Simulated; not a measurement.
# CdSe: levels of theory, part 2 of 2

The task, for CdSe: compare levels of theory.

DFT PBE, scalar-relativistic, plane waves, PAW, and further levels as typed in the inputs. Earlier steps stand in the parts before.

### 5 Single point: PBE with spin-orbit coupling

File input.yaml:

```yaml
crystal:
  lattice:
    - [0.0, 3.07, 3.07]
    - [3.07, 0.0, 3.07]
    - [3.07, 3.07, 0.0]
  atoms:
    - { symbol: Cd, position: [0.0, 0.0, 0.0] }
    - { symbol: Se, position: [0.25, 0.25, 0.25] }
scf:
  occupations: { method: fixed }
  n_extra_bands: 6
output:
  write_density: true
  write_potential: true
  elf: true
  volumetric_format: npy
kpoints:
  mp_grid: { grid: [8, 8, 8] }
hamiltonian:
  xc: pbe
  pseudopotentials: { kind: paw_fr }
magnetization:
  noncollinear: true
  spin_orbit: true
```

Command:

```
$ dft run input.yaml --threads 2 --pin off --max-ram 6144MiB --backend cpu --events-out ev --progress --plain --runs-dir out
```

What it wrote:

```text
Warning: RAYON_NUM_THREADS=2 ignored (pool sized by the plan → 2); use --threads N
scf.n_extra_bands = 6 over 36 filled bands (N_el = 36.0): the run solves 42 bands
Engine: dft, x86_64-unknown-linux-gnu
Pseudopotentials: kind: paw_fr
Pseudopotential: Cd, paw_fr, valence charge 20, recommended cutoff 420 eV (normal), Cd.paw#standard-fr
Pseudopotential: Se, paw_fr, valence charge 16, recommended cutoff 420 eV (normal), Se.paw#standard-fr
Functional definition: PBE
  parameter kappa = 0.804
  parameter beta = 0.06672455060314922
  exchange = pbe_x(kappa = kappa, mu = beta*pi^2/3)
  correlation = pbe_c(beta = beta)
non-collinear run that drives no moment, with spin-orbit: no starting moment large enough to seed its density (crystal.atoms[].spin), no starting occupations that ask for one, no magnetisation constraint and no magnetic field, so the semilocal B_xc is pinned to zero
Crystal: 2 atoms, lattice volume = 57.869 Å³
Basis set: ecut = 420 eV, 1139 PW (Γ)
Bands: 42, of which v1, the nominal top of the filled ones, is band 36 counted from 1 (35 counted from 0)
Symmetry: 24 space group operations + 24 with time reversal
Magnetic group: BNS 216.75 (UNI 1577), of the structure as read, at distance tolerance 3.9e-5 Å
k-points: 29 of 512 (time reversal used)
Projection manifold: j_resolved (fully-relativistic pseudo-atomic orbitals)
Non-local potential: Cd, projectors of the file, l = 0: 3, l = 1: 4, l = 2: 4, l = 3: 2
Non-local potential: Se, projectors of the file, l = 0: 2, l = 1: 4, l = 2: 6, l = 3: 2
PAW form: soft (Blöchl's): semilocal exchange-correlation on the pseudo side does not see the compensation charge
PAW one-centre angular grid: Cd, 590 points (default); XC on 64 Gauss nodes
PAW one-centre angular grid: Se, 590 points (default); XC on 96 Gauss nodes
Initial density: superposition of atomic densities (chi_scale 0.1, normalization cell, long waves kept (reshape's long-wave potential 0.00 eV rms))
Initial wavefunctions: pseudopotential atomic-orbital guess
Functional: x = pbe(κ = 0.804, μ = 0.2195149727645171), c = pbe(β = 0.06672455060314922)
SCF iter   1: F=—  HF=-13728.236416 eV  |F-HF|=—  |Δ(HF+E_count)|=         —  Δρ=5.25e-2  dr2=1.60e0  dr2_m=0.00e0 (ungated)  ethr=3.10e-3  |M|=0.00e0 ∫|m|=0.00e0 μB  |m|>n=0.0e0 m-floor=0.0e0 τ_xc=0.0e0  β_m=0.30  ⟨swp⟩=7.3  Hψ=4942  notcnv=0  defer=60
preconditioner: auto → none  [insulator: Δε(μ)=0.065 eV  Ē_g=12.350 eV  n_scr=14 (ndim 8)  ℏωp=20.7 eV  f_vac=0.182  ε∞_Penn≈3.8]
SCF iter   2: F=—  HF=-13727.707878 eV  |F-HF|=—  |Δ(HF+E_count)|=   5.29e-1  Δρ=2.13e-2  dr2=1.81e-1  dr2_m=0.00e0 (ungated)  ethr=3.10e-3  |M|=0.00e0 ∫|m|=0.00e0 μB  |m|>n=0.0e0 m-floor=0.0e0 τ_xc=0.0e0  β_m=0.36  ⟨swp⟩=2.9  Hψ=2086  notcnv=0  defer=58
SCF iter   3: F=—  HF=-13727.655078 eV  |F-HF|=—  |Δ(HF+E_count)|=   5.28e-2  Δρ=1.08e-2  dr2=3.79e-2  dr2_m=0.00e0 (ungated)  ethr=5.01e-4  |M|=0.00e0 ∫|m|=0.00e0 μB  |m|>n=0.0e0 m-floor=0.0e0 τ_xc=0.0e0  β_m=0.59  ⟨swp⟩=2.3  Hψ=1844  notcnv=0  defer=58
SCF iter   4: F=—  HF=-13727.643969 eV  |F-HF|=—  |Δ(HF+E_count)|=   1.11e-2  Δρ=8.40e-4  dr2=3.60e-4  dr2_m=0.00e0 (ungated)  ethr=1.05e-4  |M|=0.00e0 ∫|m|=0.00e0 μB  |m|>n=0.0e0 m-floor=0.0e0 τ_xc=0.0e0  β_m=0.53  ⟨swp⟩=2.1  Hψ=1941  notcnv=0  defer=58
SCF iter   5: F=—  HF=-13727.643683 eV  |F-HF|=—  |Δ(HF+E_count)|=   2.86e-4  Δρ=2.45e-4  dr2=1.15e-5  dr2_m=0.00e0 (ungated)  ethr=9.99e-7  |M|=0.00e0 ∫|m|=0.00e0 μB  |m|>n=0.0e0 m-floor=0.0e0 τ_xc=0.0e0  β_m=0.64  ⟨swp⟩=2.2  Hψ=2216  notcnv=0  defer=58
SCF iter   6: F=—  HF=-13727.643704 eV  |F-HF|=—  |Δ(HF+E_count)|=   2.07e-5  Δρ=5.85e-5  dr2=8.67e-7  dr2_m=0.00e0 (ungated)  ethr=3.20e-8  |M|=0.00e0 ∫|m|=0.00e0 μB  |m|>n=0.0e0 m-floor=0.0e0 τ_xc=0.0e0  β_m=0.76  ⟨swp⟩=2.0  Hψ=1841  notcnv=0  defer=58
SCF iter   7: F=-13727.643706 eV  HF=-13727.643706 eV  |F-HF|=2.64e-8  |Δ(HF+E_count)|=   1.54e-6  Δρ=1.05e-5  dr2=5.30e-8  dr2_m=0.00e0 (ungated)  ethr=2.78e-10  |M|=0.00e0 ∫|m|=0.00e0 μB  |m|>n=0.0e0 m-floor=0.0e0 τ_xc=0.0e0  ⟨swp⟩=10.9  Hψ=5499  notcnv=0
SCF 1 converged in 7 iterations: F = -13727.643706 eV  dr2 = 5.30e-8
SCF converged after 7 iterations
Magnetization: |M| = 0.0000 μB,  M = (+0.0000, +0.0000, +0.0000) μB
Absolute magnetization: 0.0000 μB (∫|m|)
  site 0: m = (+0.0000, +0.0000, +0.0000) μB, |m| = 0.0000 μB  (R = 1.10 Å)
  site 1: m = (+0.0000, +0.0000, +0.0000) μB, |m| = 0.0000 μB  (R = 1.10 Å)
Free energy (F): -13727.643706 eV
Harris-Foulkes:  -13727.643706 eV  (|F-HF|=2.64e-8)
Internal energy: -13727.643706 eV  (E = F + TS)
E sigma→0 (E₀):  -13727.643706 eV
Fermi energy:    7.194842 eV
--- Per-component energies (eV) ---
  E_band       = -902.771762
  E_kinetic    = 623.545738
  E_local      = -6440.013044  (includes V_loc(G=0)·N_el)
  E_nonlocal   = -563.866839
  E_hartree    = 3058.983260
  E_xc         = -280.927831
  E_vxc        = -319.766312  (∫ρ·V_xc dr)
  E_paw        = -5996.713340  (= ΣΔE_a)
  E_vpaw       = -320.654335  (= ΣTr[D̂ρ^β])
  E_aug_tail   = -0.000610  (compensation charges beyond the density's cutoff)
  E_ewald      = -4128.651039
  E_smearing   = -0.000000  (= −TS)
  E_closure    = 0.000000  (closes the sum)
  Σ components = -13727.643706   (vs F -13727.643706, Δ=0.00e0)
--- Band table (eV; the first three rows and the last of 29) ---
  k-point 0: bands = ["-94.4708", "-94.4708", "-59.5873", "-59.5873", "-53.7692", "-53.7692", "-53.7692", "-53.7692", "-40.0470", "-40.0470", "-40.0470", "-40.0470", "-39.1547", "-39.1547", "-39.1527", "-39.1527", "-39.1527", "-39.1527", "-5.3595", "-5.3595", "-1.0476", "-1.0476", "-1.0476", "-1.0476", "-0.5201", "-0.5201", "-0.2479", "-0.2479", "-0.2479", "-0.2479", "6.8319", "6.8319", "7.1948", "7.1948", "7.1948", "7.1948", "7.6273", "7.6273", "12.7384", "12.7384", "13.1421", "13.1421"]
  k-point 1: bands = ["-94.4708", "-94.4708", "-59.5873", "-59.5873", "-53.7692", "-53.7692", "-53.7692", "-53.7692", "-40.0470", "-40.0470", "-40.0470", "-40.0470", "-39.1547", "-39.1547", "-39.1528", "-39.1528", "-39.1528", "-39.1527", "-5.3092", "-5.3092", "-1.0540", "-1.0291", "-1.0136", "-1.0136", "-0.4936", "-0.4936", "-0.2543", "-0.2474", "-0.2474", "-0.2219", "5.8743", "5.8743", "6.8430", "6.8430", "7.0667", "7.0848", "8.6251", "8.6251", "12.7250", "12.7250", "13.1305", "13.1305"]
  k-point 2: bands = ["-94.4708", "-94.4708", "-59.5873", "-59.5873", "-53.7693", "-53.7693", "-53.7692", "-53.7692", "-40.0470", "-40.0470", "-40.0470", "-40.0469", "-39.1547", "-39.1547", "-39.1528", "-39.1528", "-39.1527", "-39.1527", "-5.1867", "-5.1867", "-1.0465", "-1.0113", "-0.9152", "-0.9152", "-0.4314", "-0.4314", "-0.2345", "-0.2164", "-0.2164", "-0.1882", "4.4823", "4.4823", "6.5743", "6.5743", "6.8001", "6.8247", "9.3202", "9.3202", "12.9729", "12.9729", "13.4018", "13.4018"]
  k-point 28: bands = ["-94.4708", "-94.4708", "-59.5874", "-59.5874", "-53.7694", "-53.7694", "-53.7694", "-53.7693", "-40.0470", "-40.0470", "-40.0470", "-40.0469", "-39.1547", "-39.1546", "-39.1528", "-39.1528", "-39.1527", "-39.1527", "-4.9036", "-4.9013", "-0.9272", "-0.9092", "-0.8884", "-0.6193", "-0.3294", "-0.2809", "-0.1988", "-0.1694", "0.1136", "0.2339", "3.1622", "3.2850", "4.8356", "4.9915", "5.0119", "5.0238", "11.8902", "12.0707", "12.2814", "12.3166", "13.3769", "13.5910"]
```

Wall time 8.9 s (2 threads of Intel Xeon Platinum 8488C (Sapphire Rapids), shared host); peak memory 0.55 GiB.

The maps below are laid out on this run's own conventional cell (a, b, c = 6.140, 6.140, 6.140 Å).

Density in a lattice plane of the grid's cell (edges 6.14 and 6.14 Å, at 0.000 of the third edge), which holds Cd.

Ten even steps from ' ' (0.01 e/Å³) to '@' (26.56 e/Å³):
```
**==::                                      ::==
::..                                          ..
                                                
                                                
                                                
                                                
                                                
                      ..::..                    
                    ::==**==::                  
                    --##@@##--                  
                    ::==**==::                  
                      ..::..                    
                                                
                                                
                                                
                                                
                                                
::..                                          ..
**==::                                      ::==
@@##--                                      --##
```
Columns run along the first of these edges and rows up along the second, over one cell in 24 and 20 even steps from the bottom left corner. Atoms in the plane (fractional): Cd at (0.00, 0.00), Cd at (0.50, 0.50).

ELF in the same plane.

Ten even steps from ' ' (0.01) to '@' (0.92):
```
%%##++--::....                      ....::--++##
++==--::..........              ..........::--==
--::::....::----::..          ..::----::....::::
......::::--====--::..      ..::--====--::::....
......::--==++==--::..........::--==++==--::....
    ..::--====--::..............::--====--::..  
      ..::----::....::::--::::....::----::..    
        ..........::--==++==--::..........      
            ....::--++##%%##++--::....          
            ....::==**%%@@%%**==::....          
            ....::--++##%%##++--::....          
        ..........::--==++==--::..........      
      ..::----::....::::--::::....::----::..    
    ..::--====--::::..........::::--====--::..  
......::--==++==--::..........::--==++==--::....
........::--====--::..      ..::--====--::......
--::::....::----::..          ..::----::....::::
++==--::..........              ..........::--==
%%##++--::....                      ....::--++##
@@%%**==::....                      ....::==**%%
```
Columns run along the first of these edges and rows up along the second, over one cell in 24 and 20 even steps from the bottom left corner. Atoms in the plane (fractional): Cd at (0.00, 0.00), Cd at (0.50, 0.50).

Both are smooth fields of the valence electrons: close to the nuclei they are not physical.

Outside the cores ELF peaks at 0.82 in the shell around Se, 0.9 Å from Se.

### 6 Summary of results

The summary covers parts 1 to 2.

| step | level | volume (Å³/atom) | pressure (GPa) | energy (eV) | gap on the mesh (eV) | time |
| --- | --- | --- | --- | --- | --- | --- |
| 2 | PBE | 28.93 | n/a | -13724.790 | 0.55 | 2.4 s |
| 3 | LDA | 28.93 | n/a | -13502.197 | n/a | 1.4 s |
| 4 | r2SCAN | 28.93 | n/a | -13747.836 | n/a | 2.8 s |
| 5 | PBE with spin-orbit coupling | 28.93 | n/a | -13727.644 | 0.43 | 8.9 s |

Totals of different systems or levels have different zeros; only balanced differences at one level mean anything.

In words: The rows set the runs side by side; convergence of the settings was not tested in this session.

The gaps are Kohn-Sham values of a semilocal functional, not quasiparticle or optical gaps. Such gaps usually fall short of the measured ones.
